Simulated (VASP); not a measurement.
# AlRu in VASP: single point with PBE

Aim: the single point of AlRu with PBE.

All numbers are computed with VASP 6.6.1; they aren't measurements. Logs are shortened: lines on timing, memory, paths and dates and some standing lists are left out, and cuts for length are marked.

**1. Starting point**

The cell holds a slab with vacuum, 12 atoms: a = 4.200 Å, b = 5.144 Å, c = 20.062 Å, α = 90.00°, β = 90.00°, γ = 90.00°.

The cell was built by a generator and needn't be a form met in nature.

**2. Single point, PBE**

Input file INCAR:

```
SYSTEM = AlRu
PREC = Accurate
ENCUT = 520
EDIFF = 1E-7
ISMEAR = 1
SIGMA = 0.1
LREAL = .False.
LASPH = .True.
NELM = 100
ALGO = Fast
ISIF = 2
LWAVE = .False.
LCHARG = .True.
LDIPOL = .True.
IDIPOL = 3
DIPOL = 0.5 0.5 0.500
GGA = PE
LELF = .True.
LVHAR = .True.
LVACPOTAV = .True.
NBANDS = 63
```

Input file KPOINTS:

```
Automatic mesh
0
Gamma
  10 8 1
  0 0 0
```

Input file POSCAR:

```
AlRu
1.0
    4.2002143000      0.0000000000      0.0000000000
    0.0000000000      5.1441909000      0.0000000000
    0.0000000000      0.0000000000     20.0625000000
Ru Al
6 6
Direct
    0.0000000000     -0.0167718198      0.3533293628
    0.5000000000      0.6886501484      0.4029997712
    0.0000000000      0.3310279147      0.4706721627
    0.5000000000      0.0023036475      0.5293279560
    0.0000000000      0.6446840720      0.5970001359
    0.5000000000      0.3501060860      0.6466705467
    0.0000000000      0.4769048467      0.3506278802
    0.5000000000      0.1859169661      0.4071903944
    0.0000000000      0.8270013845      0.4736821891
    0.5000000000      0.5063304082      0.5263175746
    0.0000000000      0.1474169645      0.5928096147
    0.5000000000      0.8564293811      0.6493724116
```

Potentials or basis: VASP PAW PBE potentials, release 64 (Ru_pv, Al).

Launch:

```
$ cat potpaw_PBE.64/Ru_pv/POTCAR potpaw_PBE.64/Al/POTCAR > POTCAR
$ mpirun -np 1 vasp_std > vasp.out
```

OUTCAR:

```text
SYSTEM = AlRu
   PREC = Accurate
   ENCUT = 520
   EDIFF = 1E-7
   ISMEAR = 1
   LREAL = .False.
   LASPH = .True.
   NELM = 100
   ISIF = 2
   GGA = PE

 ion  position               nearest neighbor table
   1  0.000  0.983  0.353-   7 2.54   9 2.54   8 2.58   8 2.58   7 2.61   2 2.77   2 2.77   3 2.96

   2  0.500  0.689  0.403-   8 2.56   8 2.59   7 2.59   7 2.59   9 2.63   9 2.63  10 2.65   1 2.77
                             1 2.77   4 3.00   3 3.10   3 3.10
   3  0.000  0.331  0.471-   7 2.52  10 2.54  10 2.54   9 2.55   8 2.57   8 2.57   9 2.59  11 2.63
                             4 2.94   4 2.94   1 2.96   5 3.00   2 3.10   2 3.10
   4  0.500  0.002  0.529-  12 2.52   9 2.54   9 2.54  10 2.55  11 2.57  11 2.57  10 2.59   8 2.63
                             3 2.94   3 2.94   6 2.96   2 3.00   5 3.10   5 3.10
   5  0.000  0.645  0.597-  11 2.56  11 2.59  12 2.59  12 2.59  10 2.63  10 2.63   9 2.65   6 2.77
                             6 2.77   3 3.00   4 3.10   4 3.10
   6  0.500  0.350  0.647-  12 2.54  10 2.54  11 2.58  11 2.58  12 2.61   5 2.77   5 2.77   4 2.96

   7  0.000  0.477  0.351-   3 2.52   1 2.54   2 2.59   2 2.59   1 2.61   8 2.82   8 2.82   9 3.06

   8  0.500  0.186  0.407-   2 2.56   3 2.57   3 2.57   1 2.58   1 2.58   2 2.59   4 2.63   7 2.82
                             7 2.82  10 2.90   9 3.10   9 3.10
   9  0.000  0.827  0.474-   4 2.54   4 2.54   1 2.54   3 2.55   3 2.59   2 2.63   2 2.63   5 2.65
                            10 2.87  10 2.87  11 2.90   7 3.06   8 3.10   8 3.10
  10  0.500  0.506  0.526-   3 2.54   3 2.54   6 2.54   4 2.55   4 2.59   5 2.63   5 2.63   2 2.65
                             9 2.87   9 2.87   8 2.90  12 3.06  11 3.10  11 3.10
  11  0.000  0.147  0.593-   5 2.56   4 2.57   4 2.57   6 2.58   6 2.58   5 2.59   3 2.63  12 2.82
                            12 2.82   9 2.90  10 3.10  10 3.10
  12  0.500  0.856  0.649-   4 2.52   6 2.54   5 2.59   5 2.59   6 2.61  11 2.82  11 2.82  10 3.06

  LATTYP: Found a simple orthorhombic cell.
 ALAT       =     4.2002143000
 B/A-ratio  =     1.2247448660
 C/A-ratio  =     4.7765419969

  Lattice vectors:

 A1 = (   4.2002143000,   0.0000000000,   0.0000000000)
 A2 = (   0.0000000000,   5.1441909000,   0.0000000000)
 A3 = (   0.0000000000,   0.0000000000,  20.0625000000)

Analysis of symmetry for initial positions (statically):
=====================================================================
 Subroutine PRICEL returns:
 Original cell was already a primitive cell.

 Routine SETGRP: Setting up the symmetry group for a
 simple orthorhombic supercell.

 Subroutine GETGRP returns: Found  4 space group operations
 (whereof  2 operations were pure point group operations)
 out of a pool of  8 trial point group operations.

The static configuration has the point symmetry C_1h.
 The point group associated with its full space group is C_2h.

Analysis of symmetry for dynamics (positions and initial velocities):
=====================================================================
 Subroutine PRICEL returns:
 Original cell was already a primitive cell.

 Routine SETGRP: Setting up the symmetry group for a
 simple orthorhombic supercell.

 Subroutine GETGRP returns: Found  4 space group operations
 (whereof  2 operations were pure point group operations)
 out of a pool of  8 trial point group operations.

The dynamic configuration has the point symmetry C_1h.
 The point group associated with its full space group is C_2h.

 Subroutine INISYM returns: Found  4 space group operations
 (whereof  2 operations are pure point group operations),
 and found     1 'primitive' translations

----------------------------------------------------------------------------------------

                                     Primitive cell

  volume of cell :     433.4845

  direct lattice vectors                    reciprocal lattice vectors
     4.200214300  0.000000000  0.000000000     0.238083090  0.000000000  0.000000000
     0.000000000  5.144190900  0.000000000     0.000000000  0.194394030  0.000000000
     0.000000000  0.000000000 20.062500000     0.000000000  0.000000000  0.049844237

  length of vectors
     4.200214300  5.144190900 20.062500000     0.238083090  0.194394030  0.049844237

  position of ions in fractional coordinates (direct lattice)
     0.000000000  0.983228180  0.353329363
     0.500000000  0.688650148  0.402999771
     0.000000000  0.331027915  0.470672163
     0.500000000  0.002303647  0.529327956
     0.000000000  0.644684072  0.597000136
     0.500000000  0.350106086  0.646670547
[... 45 lines left out ...]

 Found     30 irreducible k-points:

 Following reciprocal coordinates:
            Coordinates               Weight
  0.000000  0.000000  0.000000      1.000000
  0.100000  0.000000  0.000000      2.000000
  0.200000  0.000000  0.000000      2.000000
  0.300000  0.000000  0.000000      2.000000
  0.400000  0.000000  0.000000      2.000000
  0.500000  0.000000  0.000000      1.000000
[... 16 lines left out ...]
  0.400000  0.375000  0.000000      4.000000
  0.500000  0.375000  0.000000      2.000000
 [... further k-points ...]
   k-points           NKPTS =     30   k-points in BZ     NKDIM =     30   number of bands    NBANDS=     63
   number of dos      NEDOS =    301   number of ions     NIONS =     12
   total plane-waves  NPLWV = 192000
   dimension x,y,z NGX =    32 NGY =   40 NGZ =  150
   dimension x,y,z NGXF=    64 NGYF=   80 NGZF=  300
   ions per type =               6   6
   NGX,Y,Z   is equivalent  to a cutoff of  12.67, 12.93, 12.43 a.u.
   NGXF,Y,Z  is equivalent  to a cutoff of  25.33, 25.85, 24.86 a.u.
 SYSTEM =  AlRu
   PREC   = accura    normal or accurate (medium, high low for compatibility)
   ISTART =      0    job   : 0-new  1-cont  2-samecut
   ICHARG =      2    charge: 1-file 2-atom 10-const
   ISPIN  =      1    spin polarized calculation?
   LNONCOLLINEAR =      F non collinear calculations
   LSORBIT =      F    spin-orbit coupling
   LASPH  =      T    aspherical Exc in radial PAW
   ENCUT  =  520.0 eV  38.22 Ry    6.18 a.u.   7.81  9.56 37.30*2*pi/ulx,y,z
   NELM   =    100;   NELMIN=  2; NELMDL= -5     # of ELM steps
   EDIFF  = 0.1E-06   stopping-criterion for ELM
   LREAL  =      F    real-space projection
   EDIFFG = 0.1E-05   stopping-criterion for IOM
   NSW    =      0    number of steps for IOM
   IBRION =     -1    ionic relax: 0-MD 1-quasi-New 2-CG
   NFREE  =      0    steps in history (QN), initial steepest desc. (CG)
   ISIF   =      2    stress and relaxation
   ISYM   =      2    0-nonsym 1-usesym 2-fastsym
   POTIM  = 0.5000    time-step for ionic-motion
   TEBEG  =    0.0;   TEEND  =   0.0 temperature during run
   PSTRESS=    0.0 pullay stress
   NELECT =     102.0000    total number of electrons
   NUPDOWN=      -1.0000    fix difference up-down
   EMIN   =  10.00;   EMAX   =-10.00  energy-range for DOS
   EFERMI =   0.00;   METHOD = LEGACY
   ISMEAR =     1;   SIGMA  =   0.10  broadening in eV -4-tet -1-fermi 0-gaus
   EFERMI_NEDOS =   21; number of points for ismear=-14 and -15
   IALGO  =     68    algorithm
   IMIX   =      4    mixing-type and parameters
     AMIX     =   0.40;   BMIX     =  1.00
     AMIX_MAG =   1.60;   BMIX_MAG =  1.00
  volume/ion in A,a.u.               =      36.12       243.77
  Fermi-wavevector in a.u.,A,eV,Ry     =   1.010688  1.909923 13.898213  1.021490
  Thomas-Fermi vector in A             =   2.143692
   LORBIT       =      0    0 simple, 1 ext, 2 COOP (PROOUT), +10 PAW based schemes
   GGA     = PE    functional components
   LHFCALC =     F    Hartree Fock is set to
   AEXX    =    0.0000 exact exchange contribution
   IVDW    =     0    specifies the selected vdW correction
   LEPSILON=     F    determine dielectric tensor
   LRPA    =     F    only Hartree local field effects (RPA)
 non-spin polarized calculation
 RMM-DIIS sequential band-by-band and
 Methfessel and Paxton  Order N= 1 SIGMA  =   0.10
  energy-cutoff  :      520.00
  volume of cell :      433.48
 maximum number of plane-waves:     11728
 NGX is ok and might be reduce to    32
   NGX = 15   NGY = 19   NGZ = 75

 dipolmoment           0.000000      0.000000     -0.000000 electrons x Angstroem

 number of electron     101.9999986 magnetization

 dipolmoment           0.000000      0.000000      0.000008 electrons x Angstroem

 Free energy of the ion-electron system (eV)
  ---------------------------------------------------
  ext. energy  EPLUGINS =         0.00000000
  ---------------------------------------------------
  free energy    TOTEN  =       -78.65673016 eV

  energy without entropy =      -78.65047222  energy(sigma->0) =      -78.65464418

 E-fermi :   1.2286     XC(G=0):  -5.7039

 val. band max:        1.2223524426   @ k =   0.1000   0.2500   0.0000
 cond. band min:       1.2345446549   @ k =   0.0000   0.0000   0.0000
 fundamental gap:      0.0121922123
 Fermi energy:         1.2285774676

 k-point     1 :       0.0000    0.0000    0.0000
  band No.  band energies     occupation
      1     -40.8930      2.00000
      2     -40.8880      2.00000
      3     -40.8554      2.00000
      4     -40.8503      2.00000
      5     -40.7996      2.00000
      6     -40.7984      2.00000
[... 1573 lines left out ...]
     62       4.0964      0.00000
     63       5.5546      0.00000

 [... further k-points ...]

------------------------ aborting loop because EDIFF is reached ----------------------------------------

  FORCE on cell =-STRESS in cart. coord.  units (eV):
  Direction    XX          YY          ZZ          XY          YZ          ZX
  --------------------------------------------------------------------------------------
  -------------------------------------------------------------------------------------
  Total       -1.0754685     -2.2050317      0.0770662      0.0000000      0.0267816      0.0000000
  in kB       -3.9749778     -8.1498917      0.2848400      0.0000000      0.0989858      0.0000000
  external PRESSURE =      -3.9466765 kB  Pullay stress =       0.0000000 kB

 VOLUME and BASIS-vectors are now :
 -----------------------------------------------------------------------------
  energy-cutoff  :      520.00
  volume of cell :      433.48
      direct lattice vectors                 reciprocal lattice vectors
     4.200214300  0.000000000  0.000000000     0.238083090  0.000000000  0.000000000
     0.000000000  5.144190900  0.000000000     0.000000000  0.194394030  0.000000000
     0.000000000  0.000000000 20.062500000     0.000000000  0.000000000  0.049844237

 POSITION                                       TOTAL-FORCE (eV/Angst)
 -----------------------------------------------------------------------------------
      0.00000      5.05791      7.08867         0.000000     -0.005782     -0.012889
      2.10011      3.54255      8.08518         0.000000     -0.005378     -0.002825
      0.00000      1.70287      9.44286         0.000000      0.000692     -0.006632
      2.10011      0.01185     10.61964         0.000000     -0.000692      0.006632
      0.00000      3.31638     11.97732         0.000000      0.005378      0.002825
      2.10011      1.80101     12.97383         0.000000      0.005782      0.012889
      0.00000      2.45329      7.03447         0.000000      0.005920     -0.006336
      2.10011      0.95639      8.16926         0.000000     -0.002436     -0.004550
      0.00000      4.25425      9.50325         0.000000      0.000772     -0.003153
      2.10011      2.60466     10.55925         0.000000     -0.000772      0.003153
      0.00000      0.75834     11.89324         0.000000      0.002436      0.004550
      2.10011      4.40564     13.02803         0.000000     -0.005920      0.006336
 -----------------------------------------------------------------------------------
    total drift:                                0.000000      0.014222      0.002275

  FREE ENERGIE OF THE ION-ELECTRON SYSTEM (eV)
  ---------------------------------------------------
  free  energy   TOTEN  =       -78.6567301633 eV

  energy  without entropy=      -78.6504722168  energy(sigma->0) =      -78.65464418

 vacuum level on the upper side and lower side of the slab         5.783         5.783
```

Run time: 17 min. Hardware: 1 thread of Intel Xeon Platinum 8488C (Sapphire Rapids), shared host; peak memory 0.79 GiB.

What came out:

```yaml
Free_energy: -78.6567 eV
Largest_force: 0.014 eV/Å
Band_gap_on_the_k_mesh: none (metal or under the smearing width)
Work_function_of_the_upper_face: 4.55 eV
Work_function_of_the_lower_face: 4.55 eV
```

Forces on the atoms (eV/Å):
```
Ru   0.000 -0.006 -0.013
Ru   0.000 -0.005 -0.003
Ru   0.000  0.001 -0.007
Ru   0.000 -0.001  0.007
Ru   0.000  0.005  0.003
Ru   0.000  0.006  0.013
Al   0.000  0.006 -0.006
Al   0.000 -0.002 -0.005
Al   0.000  0.001 -0.003
Al   0.000 -0.001  0.003
Al   0.000  0.002  0.005
Al   0.000 -0.006  0.006
```

Levels at points of the mesh, in eV from the Fermi level:
```
           k point  band 49  band 50  band 51  band 52  band 53  band 54
(0.00, 0.00, 0.00)    -0.15     0.01     0.06     0.24     0.63     0.79
(0.50, 0.00, 0.00)    -0.48    -0.48    -0.32    -0.32     0.27     0.27
(0.00, 0.50, 0.00)    -0.05     0.03     0.04     0.40     0.75     1.07
(0.50, 0.50, 0.00)    -0.22    -0.22    -0.12    -0.12     0.19     0.19
```
